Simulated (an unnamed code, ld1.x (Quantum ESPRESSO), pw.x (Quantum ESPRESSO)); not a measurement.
## Co (diamond): variants of one RRKJ potential in the solid

- Element: Co (Z = 27)
- Generator: ld1.x (Quantum ESPRESSO) 7.5
- Type: norm-conserving RRKJ (Kleinman–Bylander form)
- Functional: PBE
- Relativity: scalar-relativistic
- Frozen core: [Ar]
- Valence charge: 9
- Reference configuration: 3d7 4s2 4p0
- Partial waves: 4p (bound, empty): rc 3.45 bohr; 3d (bound): rc 1.50 bohr; 4f channel at 0.35 Ry: rc 3.75 bohr; 4s (bound): rc 1.95 bohr
- Local potential: the s channel
- Core correction: none
- rho0: 0.01

Crystal test: diamond Co in pw.x 7.5, no spin, 9³ k-points, Fermi–Dirac smearing 0.01 Ry, cutoffs set for each file from its atomic test. The reference is all-electron LAPW (unnamed code) with the same functional, mesh and smearing; V0 and B0 come from Birch–Murnaghan fits to the pressures at five volumes. Errors are pseudo minus all-electron; Δ is the rms difference of the E(V) curves that follow from these fits, minima aligned, over ±6 % about the mean V0. Mesh and smearing are coarse, so the numbers serve the comparison and aren't converged zero-temperature values; the lattice is a test structure that the element need not adopt. Spin polarisation and strong correlation are left out, which matters for this element.

All-electron: a0 = 4.931 Å (V0 = 14.98 Å³/atom), B0 = 127.9 GPa.

Base: The largest radius (3.75 bohr) exceeds half the bond length (2.02 bohr), so the spheres overlap, which is one possible source of error among others. This is a poor potential for the solid. Atomic configuration tests: 1 of 7 tests not solved or not reliable.

2 further variants are left out: they gave no file fit for a test, a broken result, the same result as the base, or pressures whose basis-set error rivals the error shown.

A dash in a converged row means that the minimum lies outside the volumes sampled.

| change | cutoffs (Ry) | pw.x | mean pressure error (GPa) |
| --- | --- | --- | --- |
| base | 145/580 | converged | -13.04 |
| wave 4p (bound): rc 3.45 bohr becomes 4p (bound): rc 4.36 bohr | 145/580 | converged | -8.84 |
| type PAW; waves now 4s (bound): rcut 1.70, rcutus 1.95 bohr; 4s channel at 1.75 Ry: rcut 1.70, rcutus 1.95 bohr; 4p (bound): rcut 3.00, rcutus 3.45 bohr; 4p channel at 0.7 Ry: rcut 3.00, rcutus 3.45 bohr; 3d (bound): rcut 1.30, rcutus 1.50 bohr; 3d channel at 0.35 Ry: rcut 1.30, rcutus 1.50 bohr; 4f channel at 0.35 Ry: rcut 3.25, rcutus 3.75 bohr; 4f channel at 3.05 Ry: rcut 3.25, rcutus 3.75 bohr; local potential all-electron potential smoothed inside 1.15 bohr (lloc = -2); augmentation PSQ, inside the norm-conserving radii; rho0 0 | 100/800 | failed (cdiaghg: S matrix not positive definite) | – |

(1) Give the row for: wave 3d (bound): rc 1.50 bohr becomes 3d (bound): rc 1.56 bohr.

Results:

(1) pw.x: converged; mean pressure error (GPa): -14.04.

Time and hardware: 4 of the runs behind this took 1.5 to 2.8 s of wall time each, on one thread of Arm Neoverse V1. The hosts were shared, so the times are rough.
